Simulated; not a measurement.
**(10−10) slab of wurtzite ZnO, 14.9 Å thick as cut, bare faces**

PAW, plane waves, no spin–orbit coupling unless named; atoms relaxed with PBEsol, the curve by HSE06. The curve holds the local part of the PAW potentials, so its shape inside matter depends on the files.

```
Zn O
1.0
     0.00000    0.00000    5.21452
     3.22992    0.00000    0.00000
     0.00000   27.91838    0.00000
Zn O
12 12
Direct
  0.53549 0.49979 0.24593
  0.49868 0.99992 0.33570
  0.49505 0.49984 0.43419
  0.49406 0.99969 0.53414
  0.49233 0.49956 0.63490
  0.49743 0.99953 0.73796
  0.99718 0.00002 0.26232
  0.99209 0.50001 0.36538
  0.99399 0.99988 0.46614
  0.99520 0.49971 0.56609
  0.99894 0.99960 0.66458
  0.03576 0.49963 0.75434
  0.37437 0.99983 0.26709
  0.37212 0.49991 0.36722
  0.37301 0.99984 0.46719
  0.37355 0.49969 0.56746
  0.37489 0.99957 0.66796
  0.38193 0.49952 0.76732
  0.88166 0.50002 0.23296
  0.87464 0.00001 0.33232
  0.87343 0.49989 0.43283
  0.87308 0.99972 0.53309
  0.87234 0.49961 0.63306
  0.87462 0.99962 0.73319
```

Planar mean of the electrostatic potential energy along the normal, from the vacuum level:

z (Å), v (eV) and a bar:
```
     0.00       0.00 ##############################
     0.29       0.00 ##############################
     0.73       0.00 ##############################
     1.02       0.00 ##############################
     1.31       0.00 ##############################
     1.74       0.00 ##############################
     2.04       0.00 ##############################
     2.33       0.00 ##############################
     2.76       0.00 ##############################
     3.05       0.00 ##############################
     3.34       0.00 ##############################
     3.78       0.00 ##############################
     4.07      -0.01 ##############################
     4.36      -0.02 ##############################
     4.80      -0.06 ##############################
     5.09      -0.16 ##############################
     5.38      -0.41 #############################
     5.82      -1.76 ###########################
     6.11      -5.45 ###################
     6.40      -9.86 ###########
     6.83     -14.45 ##
     7.13     -15.52 
     7.42     -14.64 ##
     7.85      -8.41 ##############
     8.14      -4.21 ######################
     8.43      -3.28 ########################
     8.87      -7.84 ###############
     9.16     -11.26 ########
     9.45     -12.94 #####
     9.89     -13.50 ####
    10.18     -12.86 #####
    10.47     -10.64 #########
    10.91      -4.98 ####################
    11.20      -3.55 #######################
    11.49      -5.71 ###################
    11.92     -11.11 #########
    12.21     -12.71 #####
    12.51     -13.26 ####
    12.94     -12.68 #####
    13.23     -10.92 #########
    13.52      -7.41 ################
    13.96      -3.62 #######################
    14.25      -5.37 ####################
    14.54      -9.23 ############
    14.83     -11.97 #######
    15.27     -13.21 ####
    15.56     -12.99 #####
    15.85     -12.16 ######
    16.29      -7.81 ###############
    16.58      -4.25 ######################
    16.87      -3.76 #######################
    17.30      -8.79 #############
    17.59     -11.89 #######
    17.89     -13.27 ####
    18.32     -13.30 ####
    18.61     -12.36 ######
    18.90      -9.84 ###########
    19.34      -4.13 ######################
    19.63      -3.29 ########################
    19.92      -6.01 ##################
    20.36     -12.94 #####
    20.65     -15.33 
    20.94     -15.36 
    21.38     -11.93 #######
    21.67      -7.82 ###############
    21.96      -3.40 #######################
    22.39      -0.68 #############################
    22.68      -0.26 #############################
    22.97      -0.10 ##############################
    23.41      -0.03 ##############################
    23.70      -0.01 ##############################
    23.99       0.00 ##############################
    24.43       0.00 ##############################
    24.72       0.00 ##############################
    25.01       0.00 ##############################
    25.45       0.00 ##############################
    25.74       0.00 ##############################
    26.03       0.00 ##############################
    26.46       0.00 ##############################
    26.76       0.00 ##############################
    27.05       0.00 ##############################
    27.48       0.00 ##############################
    27.77       0.00 ##############################
```

(1) How far below the vacuum level do the top filled and the lowest empty level lie, by each functional?

## Answers

(1) PBEsol: 5.82 and 5.09 eV (gap 0.73 eV, a 4×6×1 mesh); HSE06: 6.79 and 4.40 eV (gap 2.38 eV, a 3×4×1 mesh); r²SCAN: 5.95 and 4.81 eV (gap 1.14 eV, a 3×4×1 mesh). Either level can be a surface state and not a band edge of the crystal.

Wall times: PBEsol single point (4 atoms), 2 s on one NVIDIA GB300 GPU, with 8 threads; r2SCAN single point (2 runs, 4 to 24 atoms), 2.3 to 2.5 s each on one NVIDIA GB200 or GB300 GPU, with 8 threads; PBEsol relaxation (24 atoms), 5.1 s on one NVIDIA GB200 GPU, with 8 threads; HSE06 single point (2 runs, 4 to 24 atoms), 15 to 72 s each on one NVIDIA GB200 or GB300 GPU, with 8 threads. They ran on one NVIDIA GB200 or GB300 GPU, with 8 threads of Arm Neoverse V2. This isn't a like-for-like benchmark. The hosts were shared with other jobs. The program was a development build.
